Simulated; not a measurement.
An input:

```yaml
crystal:
  lattice:
    - [0.0, 1.8776226225, 1.8776226225]
    - [1.8776226225, 0.0, 1.8776226225]
    - [1.8776226225, 1.8776226225, 0.0]
  atoms:
    - { symbol: Rh, position: [0.0, 0.0, 0.0] }
hamiltonian:
  xc: lda
  pseudopotentials:
    kind: paw
    paw:
      Rh: "pseudopotentials/Rh.paw"
basis:
  ecutwfc: 420
  fft_grid_basis: typed
kpoints:
  mp_grid: { grid: [14, 14, 14], shift: [0, 0, 0] }
magnetization:
  spin_polarized: false
scf:
  occupations: { method: fermi_dirac, width: 0.1 }
  lower_state_search: "off"
output:
  stress: true
  write_density: true
  write_potential: true
  elf: true
  volumetric_format: npy
```

Output

```
Warning: the record states the generating functional pbe (its physics header spells it `PBE`), which answers neither for hamiltonian.xc's functional nor for the lda family's — results may be inconsistent (PPs are generated against a specific XC)
Engine: dft, x86_64-unknown-linux-gnu
Pseudopotentials: kind: paw
Pseudopotential: Rh, paw, valence charge 17, recommended cutoff 420 eV (normal) 
Functional definition: SPW92
  exchange = slater_x
  correlation = pw_c
Crystal: 1 atoms, lattice volume = 13.239 Å³
Basis set: ecut = 420 eV, 259 PW (Γ)
Bands: 13, of which v1, the nominal top of the filled ones, is band 9 counted from 1 (8 counted from 0)
Symmetry: 48 space group operations
Space group: Fm-3m (ITA 225), of the structure as read, at distance tolerance 2.4e-5 Å
k-points: 104 of 2744
Non-local potential: Rh, projectors of the file, l = 0: 3, l = 1: 2, l = 2: 2, l = 3: 1
PAW form: soft (Blöchl's): semilocal exchange-correlation on the pseudo side does not see the compensation charge
PAW frozen core: Rh, regenerated for the run's functional, and the local potential with it (the file was generated under x = pbe(κ = 0.804, μ = 0.2195149727645171), c = pbe(β = 0.06672455060314922))
PAW one-centre angular grid: Rh, 590 points (default); XC on 64 Gauss nodes
Initial density: superposition of atomic densities (neutral atoms: chi_scale 0, normalization atom), corrected by the library's trained network
Initial wavefunctions: pseudopotential atomic-orbital guess
Functional: x = slater, c = lda
SCF iter   1: F=—  HF=-6278.669943 eV  |F-HF|=—  |Δ(HF+E_count)|=         —  Δρ=1.03e-2  dr2=7.18e-3  ethr=1.77e-3  ⟨swp⟩=4.8  Hψ=7367  notcnv=0
SCF iter   2: F=—  HF=-6278.668081 eV  |F-HF|=—  |Δ(HF+E_count)|=   1.86e-3  Δρ=4.69e-3  dr2=1.01e-3  ethr=4.22e-5  ⟨swp⟩=2.5  Hψ=2728  notcnv=0
SCF iter   3: F=—  HF=-6278.667847 eV  |F-HF|=—  |Δ(HF+E_count)|=   2.34e-4  Δρ=2.40e-3  dr2=1.28e-4  ethr=5.92e-6  ⟨swp⟩=2.7  Hψ=2149  notcnv=0
SCF iter   4: F=—  HF=-6278.667824 eV  |F-HF|=—  |Δ(HF+E_count)|=   2.32e-5  Δρ=1.51e-4  dr2=5.72e-7  ethr=7.56e-7  ⟨swp⟩=1.3  Hψ=1386  notcnv=0
SCF iter   5: F=—  HF=-6278.667826 eV  |F-HF|=—  |Δ(HF+E_count)|=   2.12e-6  Δρ=2.61e-5  dr2=2.99e-8  ethr=3.37e-9  ⟨swp⟩=2.3  Hψ=1676  notcnv=0
SCF iter   6: F=-6278.667826 eV  HF=-6278.667826 eV  |F-HF|=1.41e-10  |Δ(HF+E_count)|=   6.38e-9  Δρ=2.19e-6  dr2=2.76e-10  ethr=1.76e-10  ⟨swp⟩=5.3  Hψ=6904  notcnv=0
SCF 1 converged in 6 iterations: F = -6278.667826 eV  dr2 = 2.76e-10
SCF converged after 6 iterations
Free energy (F): -6278.667826 eV
Harris-Foulkes:  -6278.667826 eV  (|F-HF|=1.41e-10)
Internal energy: -6278.628065 eV  (E = F + TS)
E sigma→0 (E₀):  -6278.647945 eV
Entropy (-TS):   -0.039761 eV (-39.761 meV/atom)
Fermi energy:    23.170448 eV
--- Per-component energies (eV) ---
  E_band       = -73.621692
  E_kinetic    = 574.789460
  E_local      = -1521.915894  (includes V_loc(G=0)·N_el)
  E_nonlocal   = 360.267636
  E_hartree    = 533.123518
  E_xc         = -221.214695
  E_vxc        = -278.945331  (∫ρ·V_xc dr)
  E_paw        = -3463.869046  (= ΣΔE_a)
  E_vpaw       = -274.066098  (= ΣTr[D̂ρ^β])
  E_aug_tail   = 0.000724  (compensation charges beyond the density's cutoff)
  E_ewald      = -2540.432250
  E_core_change = 0.622482  (= ΣΔE_core)
  E_smearing   = -0.039761  (= −TS)
  E_closure    = 0.000000  (closes the sum)
  Σ components = -6278.667826   (vs F -6278.667826, Δ=0.00e0)
--- Stress (GPa, compression-positive) ---
       -0.017230      -0.000000       0.000000
       -0.000000      -0.017230      -0.000000
        0.000000       0.000000      -0.017230
  P = ⅓ Tr σ = -0.0172 GPa (-0.172 kbar)
--- Band table (eV; the first three rows and the last of 104) ---
  k-point 0: bands = ["-55.6652", "-23.1411", "-23.1411", "-23.1411", "14.8386", "19.8858", "19.8858", "19.8858", "22.1379", "22.1379", "38.9135", "44.3950", "44.3950"]
  k-point 1: bands = ["-55.6586", "-23.1844", "-23.1469", "-23.1469", "15.0513", "19.7905", "19.9703", "19.9703", "22.0903", "22.0903", "39.2277", "43.3956", "44.7105"]
  k-point 2: bands = ["-55.6401", "-23.3048", "-23.1631", "-23.1631", "15.6375", "19.5876", "20.1664", "20.1664", "22.0179", "22.0179", "40.0074", "41.4879", "45.6142"]
  k-point 103: bands = ["-55.4867", "-23.7493", "-23.6413", "-23.4586", "17.7471", "18.5404", "19.7952", "22.0150", "24.2501", "32.0223", "33.9392", "34.6516", "36.2376"]
```

Launched by

```sh
dft run input.yaml --threads 2 --pin off --max-ram 5120MiB --backend cpu --events-out ev --progress --plain --runs-dir out
```

On 2 threads of Intel(R) Xeon(R) Platinum 8259CL CPU @ 2.50GHz (Skylake/Cascade Lake) (shared host) this took about 0.99 s of wall time and 1.6 s of CPU time, with 0.33 GiB at the peak.
